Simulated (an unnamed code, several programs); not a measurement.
Cd2SeS as one 4-atom ordering (P4/mmm) on the rocksalt lattice, relaxed with PBE in the unnamed code (plane waves, PAW): it is tetragonal, P4/mmm (No. 123); a = 3.974 Å, c = 5.622 Å in the conventional setting, 22.20 Å³ an atom. S is surrounded by 6 Cd at 2.81 Å; Cd is surrounded by 4 Se at 2.81 Å and 2 S at 2.81 Å; Se is surrounded by 6 Cd at 2.81 Å; Cd is surrounded by 4 S at 2.81 Å and 2 Se at 2.81 Å. The cell was then scaled with its shape and fractional coordinates held, which makes it stiffer than a relaxed compression. The structure was generated, not taken from experiment, and needn't be the ground state; spin polarisation is off.

| V (Å³/atom) | E (meV/atom) |
| --- | --- |
| 20.867 | 18.24 |
| 22.199 | 0.00 |
| 22.865 | 3.94 |
| 23.531 | 14.74 |

(1) Pass a cubic E = c₀ + c₁u + c₂u² + c₃u³, with u = V − 22.365 Å³, through these points.

(2) Where is the minimum, and what bulk modulus follows?

(3) Predict the energy and the pressure at the withheld volume, 21.533 Å³.

Answers

(1) c₀ = 0.26, c₁ = +3.094, c₂ = 8.905, c₃ = -0.7814 (meV and Å³).

(2) dE/du = 0 at u = -0.170, so V₀ = 22.20 Å³. B = V₀ d²E/dV² = 22.20 × (2c₂ + 6c₃u) = 22.20 × 18.607 = 413 meV/Å³, and 1 meV/Å³ is 0.16022 GPa: 66 GPa. A third-order Birch-Murnaghan fit to all five points gives 22.19 Å³ and 66 GPa.

(3) With u = -0.832: E ≈ 4.30 meV and P = −dE/dV ≈ +2.14 GPa. The run gives 4.26 meV and, from its stress, +2.13 GPa.

Time and hardware: 5 of the runs behind this (PBE single point; inputs of 4 atoms) took 2.6 to 2.8 s of wall time each (median 2.7 s), on 2 threads of Arm Neoverse V1. Launch command: `dft run input.yaml --threads 2 --pin off --max-ram 2764MiB --backend cpu --events-out ev --progress --plain --runs-dir out`. The hosts were shared, and the unnamed code was a development build.
